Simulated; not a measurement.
## Competing defect configurations in wurtzite GaN, charge +1

Calculated with an electronic-structure code (density functional theory, PAW, plane waves); no spin–orbit coupling unless a column names it. Supercell Ga97N96, charge +1, a = 12.731 Å, b = 16.538 Å, c = 10.371 Å, α = 90.00°, β = 90.00°, γ = 90.00°, the single k point (¼, ¼, ¼) without its symmetry partners. All starts hold the same atoms, so total energies compare directly. Each was relaxed with PBEsol in a fixed cell; other functionals are single points on PBEsol atoms.

Starts (places in fractions of the cell):
- start 1: Ga started at a second open point at (0.564, 0.527, 0.594)
- start 2: Ga started in the widest void at (0.625, 0.500, 0.594)

Q: Which start is likely to end lowest, and by about how much?

A: All starts ended in one structure, by their energies and neighbours.

```tsv
start	PBEsol energy above the lowest (eV)	HSE06 energy above the lowest (eV)	moment (μB; PBEsol, HSE06)	nearest atoms at the end (Å)
start 1	0.00	0.00	0 (no spin)	N 1.92, N 2.14, N 2.14, Ga 2.27
start 2	0.00	0.00	0 (no spin)	N 1.91, N 2.14, N 2.14, Ga 2.27
```

Two or more spare electrons ran without spin, so states with unpaired spins weren't tried; where they sit decides much of these differences.

Nearest atoms count from the first placed atom, else from the first vacant site. Each end is a point of small forces, not tested as a minimum, and a lower structure may exist that no start reached.

Wall times with 193 atoms in the input: PBEsol relaxation (2 runs), 36 to 65 s each; HSE06 single point (2 runs), 3.8 to 5.2 min each. They ran on one NVIDIA GB200 or GB300 GPU, with 8 threads of Arm Neoverse V2. Each time covers all that its run computed. The hosts were shared with other jobs. The program was a development build.
